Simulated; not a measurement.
Y5LuO9 on the sites of the B-type structure (relaxed group Cm), relaxed with r2SCAN. Space group Cm (No. 8), monoclinic; a = 13.954 Å, b = 3.467 Å, c = 8.585 Å, β = 100.5° in the conventional setting, 13.61 Å³ an atom. Around Y lie 7 O at 2.23–2.50 Å; around Y lie 7 O at 2.22–2.57 Å; around Y lie 6 O at 2.18–2.46 Å; around Y lie 7 O at 2.24–2.69 Å; around Y lie 7 O at 2.23–2.70 Å; around Lu lie 6 O at 2.14–2.44 Å; around O lie 1 Lu at 2.19 Å and 4 Y at 2.40–2.46 Å; around O lie 1 Lu at 2.14 Å and 3 Y at 2.25 Å (further sites aren't listed).

```
CELL_PARAMETERS angstrom
6.97691 -1.73366 -0.02113
6.97691 1.73366 -0.02113
-1.54507 0.00000 8.44517
ATOMIC_POSITIONS crystal
Y 0.36533 0.36533 0.51333
Y 0.63577 0.63577 0.48832
Y 0.96616 0.96616 0.18692
Y 0.30879 0.30879 0.86246
Y 0.68884 0.68884 0.13496
Lu 0.03074 0.03074 0.81535
O 0.87416 0.87416 0.71906
O 0.17182 0.17182 0.96489
O 0.21024 0.21024 0.61965
O 0.53238 0.53238 0.66423
O 0.47225 0.47225 0.34599
O 0.49823 0.49823 0.99919
O 0.82392 0.82392 0.03023
O 0.79430 0.79430 0.37488
O 0.12709 0.12709 0.28055
```

3 runs of a PAW code on this cell differ in the functional (and in the settings that go with it). Levels are in eV from each run's valence top; v1 is the last filled band, c1 the first empty one.

Run A, mean stress -0.7 GPa (compression positive):
```tsv
point	v5	v3	v1	c1	c2	c3
Γ	-0.48	-0.29	0.00	5.81	6.29	6.51
C	-0.74	-0.43	-0.20	6.54	6.85	7.19
Y₂	-0.62	-0.46	-0.27	5.56	6.49	6.63
M₂	-0.72	-0.37	-0.09	5.82	6.31	6.81
```

Run B, mean stress +2.7 GPa (compression positive):
```tsv
point	v5	v3	v1	c1	c2	c3
Γ	-0.42	-0.28	0.00	4.20	4.62	4.86
C	-0.72	-0.47	-0.16	4.89	5.16	5.49
Y₂	-0.53	-0.51	-0.21	3.95	4.81	4.92
M₂	-0.69	-0.32	-0.08	4.20	4.64	5.08
```

Run C, mean stress -0.7 GPa (compression positive):
```tsv
point	v5	v3	v1	c1	c2	c3
Γ	-0.48	-0.29	0.00	6.55	7.05	7.25
C	-0.75	-0.44	-0.21	7.30	7.61	7.94
Y₂	-0.63	-0.47	-0.28	6.31	7.25	7.39
M₂	-0.72	-0.37	-0.09	6.58	7.06	7.57
```

Problem. Match the runs to PBE, HSE06, PBE0.

Solution. A is HSE06, B is PBE, C is PBE0. In order of the gap: PBE 3.95, HSE06 5.56, PBE0 6.31 eV.

No spin polarisation and no zero-point or thermal motion; the cell was built from a prototype and may be hypothetical.

Spin-orbit coupling is left out.

The program warns that its thresholds are loose for a hybrid's stress.

The meshes of the hybrids are coarse, so their gaps aren't converged to the digits shown.

Wall time of the runs with 15 atoms in the input: PBE band structure, 24 s; PBE relaxation, 52 s; r2SCAN relaxation, 58 s; HSE06 single point, 1.8 min; PBE0 single point, 1.8 min. They ran on one NVIDIA H100 GPU, with 2 threads of AMD EPYC 7R13 (Zen 3). This isn't a like-for-like benchmark. The hosts were shared with other jobs. The program was a development build.
